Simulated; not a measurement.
**ScF3: Core-level photoemission**

Cell: a COD entry whose atoms were relaxed with PBE, the cell held, repeated to a supercell; a hole's nearest image is 6.9 Å away.

```cif
data_ScF3
_symmetry_space_group_name_H-M 'Pm-3m'
_symmetry_Int_Tables_number 221
_cell_length_a 4.0125
_cell_length_b 4.0125
_cell_length_c 4.0125
_cell_angle_alpha 90.000
_cell_angle_beta 90.000
_cell_angle_gamma 90.000
loop_
_atom_site_label
_atom_site_type_symbol
_atom_site_symmetry_multiplicity
_atom_site_Wyckoff_symbol
_atom_site_fract_x
_atom_site_fract_y
_atom_site_fract_z
Sc1 Sc 1 a 0.0000 0.0000 0.0000
F5 F 3 d 0.5000 0.0000 0.0000
```

One atom of each set is listed; the run and its k-mesh use a cell of 16 atoms with edges of 6.95, 6.95, 6.95 Å.

Level of theory: DFT, PBE, plane waves and PAW, scalar-relativistic, 420 eV cutoff, Γ-centred 4×4×4 k-points, fixed occupations.

Each value is a total-energy difference between the cell with one core hole and the ground state (ΔSCF), counted from the top of the valence band. The valence electrons get no spin in the cell with the hole, so they can't polarise against the unpaired core electron; that puts absolute values high, by some tenths of an eV and in some cases by about 1 eV. The periodic images are corrected with the calculated ε∞ = 2.24.

(1) Give the Sc 2p, F 1s lines of each distinct site.

The program doubts some values: the cell is too small to check the potential alignment. Absolute PBE values can be off by an eV or more. Multiplets, satellites and widths aren't calculated.

Answers

(1) 

| line | atom | first shell | E_B (eV) | j = l + ½ / j = l − ½ (eV) |
| --- | --- | --- | --- | --- |
| Sc 2p | 1 | 6 F at 2.01 Å | 398.3 | 396.8 / 401.3 |
| F 1s | 5 | 2 Sc at 2.01 Å, angle 180° | 680.4 | – |

For p, d and f shells E_B is the weighted mean of the two lines, whose splitting comes from the free atom's Dirac orbitals.

Cost: the run behind this (16 atoms in its input) took 54 s of wall time on one thread of Intel Xeon Platinum 8488C (Sapphire Rapids), with a peak memory of 0.62 GiB. Command: `dft run input.yaml --threads 1 --pin off --max-ram 2560MiB --backend cpu --events-out ev --progress --plain --runs-dir out`. The host was shared, and the program was a development build.
